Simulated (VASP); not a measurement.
# Results of a VASP single-point calculation on Mg2Sn (strained antifluorite)

POSCAR

```
Sn Mg
 1.0000000000000000
     0.0640874817000000    3.3764240581000000    3.3764240581000000
     3.3764240581000000    0.0640874817000000    3.3764240581000000
     3.3764240581000000    3.3764240581000000    0.0640874817000000
 Sn  Mg
   1   2
Cartesian
  0.0000000000000000 -0.0000000000000000  0.0000000000000000
  1.6956956798804390  1.6956956798804390  1.6956956798804386
  5.1212399180195636  5.1212399180195636  5.1212399180195618
```

| Quantity | Value |
| --- | --- |
| gap between bands v and c | -0.23 eV (bands overlap: a metal) |
| least direct gap | 1.42 eV |
| largest force | 0.03 eV/Å |

Band v is the last that the valence electrons fill when counted band by band, and c is the next. Levels in eV from the top of v:

| point | v−1 | v | c | c+1 |
| --- | --- | --- | --- | --- |
| Γ | 0.00 | 0.00 | 1.42 | 2.05 |
| X | -2.31 | -2.14 | -0.23 | 0.12 |
| K | -3.73 | -1.81 | 0.44 | 2.41 |
| L | -0.81 | -0.81 | 0.92 | 2.31 |
| W | -3.92 | -2.85 | 2.54 | 2.90 |

Task: Which of these levels of theory gave these results?
A. LDA
B. PBEsol
C. PBE
D. HSE06
E. PBE0
F. r²SCAN
G. PBE with spin–orbit coupling

Result: C.

The INCAR was:

```
LASPH = .TRUE.
SIGMA = 0.02
NSW = 0
LREAL = .FALSE.
IBRION = -1
EDIFF = 1E-7
PREC = Accurate
LCHARG = .FALSE.
ENCUT = 520
ISIF = 2
GGA = PE
NELM = 120
ISMEAR = -1
LWAVE = .FALSE.
NBANDS = 16
```

Timing: the PBE single point behind this (3 atoms in its input) took 34 s of wall time on one MPI rank of Intel Xeon Platinum 8488C. Command: `mpirun -np 1 vasp_std`. The host was shared with other jobs.
